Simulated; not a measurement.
## MgRe: competing structures

Level of theory: DFT PBE, scalar-relativistic, plane waves, PAW. Settings: cutoff 420 eV, Γ-centred meshes spaced at most about 0.3 Å⁻¹, and about 0.25 Å⁻¹ or finer for metals (2π included), Gaussian smearing. No spin polarisation.

Energies over the elements count from the elements' standard structures at the same level, with no fitted energy shifts.

Temperature and zero-point effects are left out. Only the structures computed here compete, so a lower one can exist. These runs have no spin–orbit coupling, which can matter for Re.

Invented guesses were relaxed alike, and ends that match in structure were merged. ΔE counts from the first row. Coordination counts all near atoms (those within 1.25 times the shortest distance at each site; a plus sign parts nearer from farther groups). The ends were matched against large subsets of the Crystallography Open Database and the Materials Project, so a missing match doesn't prove that a structure is unreported.

| # | reached from | type and space group | atoms | Å³/atom | coordination | ΔE (meV/atom) | gap on mesh (eV) | in databases |
| --- | --- | --- | --- | --- | --- | --- | --- | --- |
| 1 | random cell | NaTl (B32), Fd-3m (No. 227) | 4 | 15.6 | Mg 8+6, Re 8+6 | 0 | 0.00 | no match |
| 2 | DyHo type (P-6m2) | P-6m2 (No. 187) | 2 | 16.1 | Mg 12, Re 12 | 208 | 0.00 | no match |
| 3 | CuPt (L1_1) type (R-3m) | CuPt (L1_1), R-3m (No. 166) | 2 | 16.1 | Mg 12, Re 12 | 221 | 0.00 | no match |
| 4 | random cell | Pmmm (No. 47) | 2 | 17.2 | Mg 8, Re 8 | 591 | 0.00 | no match |
| 5 | zinc blende type (F-43m) | zinc blende, F-43m (No. 216) | 2 | 26.7 | Mg 4, Re 4 | 3119 | 0.00 | no match |

The lowest: Space group Fd-3m (No. 227), cubic, a = 6.295 Å. Around Mg lie 4 Mg at 2.73 Å, 4 Re at 2.73 Å and 6 Re at 3.15 Å; Re is surrounded by 4 Mg at 2.73 Å, 4 Re at 2.73 Å and 6 Mg at 3.15 Å. Its energy over the elements is +0.16 eV/atom. A positive value: parting into the elements would lower its energy. An observed structure of this formula, if there is one, may be missing.

```
Mg Re
1.0
     0.00000    3.14764    3.14764
     3.14764    0.00000    3.14764
     3.14764    3.14764    0.00000
Mg Re
2 2
Direct
  0.75000 0.75000 0.75000
  0.50000 0.50000 0.50000
  0.00000 0.00000 0.00000
  0.25000 0.25000 0.25000
```

The second: Space group P-6m2 (No. 187), hexagonal, a = 2.801 Å, c = 4.727 Å. Around Mg lie 6 Mg at 2.80 Å and 6 Re at 2.86 Å; Re is surrounded by 6 Re at 2.80 Å and 6 Mg at 2.86 Å. Counting all near atoms, the first has Mg 8+6, Re 8+6 and the second has Mg 12, Re 12. Cells relaxed within their symmetry can be saddle points. Some types were kept out of the candidates beforehand, so the set may lack a known form.
